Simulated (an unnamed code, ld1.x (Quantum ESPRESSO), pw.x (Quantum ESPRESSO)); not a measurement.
# pw.x on diamond Pt: one setting changed

Potential: PAW, ld1.x (Quantum ESPRESSO) 7.5, PBEsol; core [Kr] 4d10 4f14 5s2, reference 5p6 5d9 6s0 6p0; waves: 6s (bound, empty): rcut 2.15, rcutus 2.30 bohr; 6s channel at 0.93 Ry: rcut 2.15, rcutus 2.30 bohr; 5p (bound): rcut 1.60, rcutus 2.00 bohr; 6p (bound, empty): rcut 1.60, rcutus 2.00 bohr; 5d (bound): rcut 1.60, rcutus 1.85 bohr; 5d channel at 0.75 Ry: rcut 1.60, rcutus 1.85 bohr; local part: all-electron potential smoothed inside 1.95 bohr (lloc = -1); core correction: Bessel-smoothed model core, default radius (core density twice the valence density); augmentation: PSQ, radius 1.65 bohr.

The reference run (k-mesh 8³, cutoffs 70/560 Ry, Fermi–Dirac 0.01 Ry, mixing_beta 0.4, conv_thr 1e-9, no spin) gives -0.30 GPa at 23.035 Å³/atom, where all-electron LAPW gives 0.28 GPa. This run, with its own iteration cap, changes smearing to fermi, a wrong or extreme entry chosen on purpose.

```
&control
  calculation='scf', prefix='x', pseudo_dir='./', outdir='./tmp', tstress=.true., disk_io='none'
/
&system
  ibrav=0, nat=2, ntyp=1, ecutwfc=70, ecutrho=560, nbnd=26,
  occupations='smearing', smearing='fermi', degauss=0.01
/
&electrons
  conv_thr=1e-09, mixing_beta=0.4, electron_maxstep=70
/
ATOMIC_SPECIES
Pt 1.0 Pt.UPF
CELL_PARAMETERS angstrom
  0.00000000 2.84530879 2.84530879
  2.84530879 0.00000000 2.84530879
  2.84530879 2.84530879 0.00000000
ATOMIC_POSITIONS crystal
Pt 0.0000 0.0000 0.0000
Pt 0.2500 0.2500 0.2500
K_POINTS automatic
8 8 8 0 0 0
```

```bash
pw.x < Pt.scf.in > Pt.scf.out
```

Q: How does the run end?

A: It stops with "set_occupations: smearing fermi unknown".

```
Error in routine  set_occupations (1):
      smearing fermi unknown
```

The run took about 0.6 s on one core of a shared server CPU.
